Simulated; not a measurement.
# MgSe: pressure against volume per atom

All results are calculated. Density functional stress and forces at fixed atoms, pressure and stress positive in compression, spin-unpolarised plane waves.

Cell of the first row (space group F-43m, No. 216):
```
cell vectors (Å)
   0.0000     2.8546     2.8546
   2.8546     0.0000     2.8546
   2.8546     2.8546     0.0000
atoms (fractions of the cell vectors)
Mg  0.00000  0.00000  0.00000
Se  0.25000  0.25000  0.25000
```

Settings of every row: periodic directions 3; functional r2SCAN; spin orbit yes; potentials PAW; wave cutoff 500 eV; k mesh 8x8x8; smearing width 0 eV.

Limits: the cell comes from a prototype or a list of computed structures and needn't be the stable phase.

```csv
row,volume per atom (Å³),pressure (GPa)
1,23.261,?
2,23.996,5.45
3,24.746,3.4
4,25.511,1.59
5,26.292,0
6,27.089,-1.39
7,27.901,-2.61
8,28.73,-3.67
9,29.575,-4.6
```

Question: what pressure should row 1 give?

Worked fit of pressure. Take u = (V_r/V)^(2/3) − 1 with V_r = 26.691 Å³ an atom, which is twice the finite (Eulerian) strain; such expansions in the strain, on which the Birch-Murnaghan equation of state is built, carry the rest volume and the bulk modulus. The shown rows have u = 0.07354, 0.05174, 0.0306, 0.01009, -0.00982, -0.02912, -0.04789, -0.06612. Least squares give pressure = −0.722 + 69.91 × u + 180.1 × u² + 144 × u³ GPa; a parabola predicts inner rows, each left out in turn, worse (root mean square 0.012 against 0.0029 GPa). All shown rows lie on it to the printed digit. The pressure vanishes at u = 0.0101, or V = 26.29 Å³ an atom, and there the bulk modulus with atoms relaxed is B = −V dP/dV = (2/3)(1 + u) dP/du = 49.5 GPa. The withheld row has u = 0.09603, so the fit gives −0.722 + 69.91 × (0.09603) + 180.1 × (0.09603)² + 144 × (0.09603)³ = 7.78 GPa.

The calculation gave 7.78 GPa. The fit meets it to the printed digit. This row lies beyond the range of the fit.

Timing: 9 timed runs behind this (inputs of 2 atoms) took 3.4 to 11 s of wall time each (median 4.5 s), on one NVIDIA H100 GPU, with 2 threads of AMD EPYC 7R13 (Zen 3). The hosts were shared with other jobs. The program was a development build.
